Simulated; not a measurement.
All numbers below come from an electronic-structure code, DFT PBE, scalar-relativistic, plane waves, PAW. Settings: cutoff 420 eV, Γ-centred meshes spaced at most about 0.3 Å⁻¹, and about 0.25 Å⁻¹ or finer for metals (2π included), Gaussian smearing. No spin polarisation.

All energies are static (0 K, no zero-point motion).

Two relaxed structures of Ca₅SnN:

A.

```cif
data_structure
_symmetry_space_group_name_H-M 'P3m1'
_symmetry_Int_Tables_number 156
_cell_length_a 3.6896
_cell_length_b 3.6896
_cell_length_c 17.9924
_cell_angle_alpha 90.000
_cell_angle_beta 90.000
_cell_angle_gamma 120.000
_cell_volume 212.11
loop_
_atom_site_label
_atom_site_type_symbol
_atom_site_symmetry_multiplicity
_atom_site_Wyckoff_symbol
_atom_site_fract_x
_atom_site_fract_y
_atom_site_fract_z
_atom_site_occupancy
Ca1 Ca 1 b 0.33333 0.66667 0.47778 1
Ca2 Ca 1 c 0.66667 0.33333 0.66397 1
Ca3 Ca 1 b 0.33333 0.66667 0.04472 1
Ca4 Ca 1 c 0.66667 0.33333 0.18247 1
Ca5 Ca 1 a 0.00000 0.00000 0.84437 1
Sn1 Sn 1 a 0.00000 0.00000 0.33744 1
N1 N 1 a 0.00000 0.00000 0.10927 1
```

B.

```cif
data_structure
_symmetry_space_group_name_H-M 'P4/m'
_symmetry_Int_Tables_number 83
_cell_length_a 6.8747
_cell_length_b 6.8747
_cell_length_c 4.7030
_cell_angle_alpha 90.000
_cell_angle_beta 90.000
_cell_angle_gamma 90.000
_cell_volume 222.27
loop_
_atom_site_label
_atom_site_type_symbol
_atom_site_symmetry_multiplicity
_atom_site_Wyckoff_symbol
_atom_site_fract_x
_atom_site_fract_y
_atom_site_fract_z
_atom_site_occupancy
Ca1 Ca 4 j 0.69721 0.20332 0.00000 1
Ca2 Ca 1 b 0.00000 0.00000 0.50000 1
Sn1 Sn 1 d 0.50000 0.50000 0.50000 1
N1 N 1 a 0.00000 0.00000 0.00000 1
```

**Question.** Which form is favoured at zero pressure, and by what margin per atom?

**Answer.** A is lower, by 91 meV/atom. A has space group P3m1 (No. 156), 30.3 Å³/atom and no gap on its mesh; B has space group P4/m (No. 83), 31.8 Å³/atom and no gap. The denser one is the lower, and pressure would at first widen the difference. In A, Ca on its first site has 3 Sn at 3.30 Å, 6 Ca at 3.69 Å and 3 Ca at 3.97 Å; Sn has 3 Ca at 3.30 Å, 3 Ca at 3.51 Å, 6 Sn at 3.69 Å and 1 N at 4.11 Å; N is surrounded by 6 Ca at 2.43–2.50 Å, 6 N at 3.69 Å and 1 Sn at 4.11 Å; 4 more sites not described. In B, Ca on a site of symmetry m is surrounded by 1 N at 2.51 Å, 2 Sn at 3.40 Å and 6 Ca at 3.44–3.55 Å; Sn has 8 Ca at 3.40 Å; N has 2 Ca at 2.35 Å and 4 Ca at 2.51 Å; 1 more site not described. Both come from invented guesses. The lowest form computed isn't among them: it has space group Cm (No. 8), 31.9 Å³/atom and lies 52 meV/atom below the best shown.

A magnetic state wasn't ruled out in cells without spin, among them P3m1, P4/m. Cells relaxed within their symmetry can be saddle points. Some structure types and database cells were kept out of the candidates from the start, so a known form may be missing.
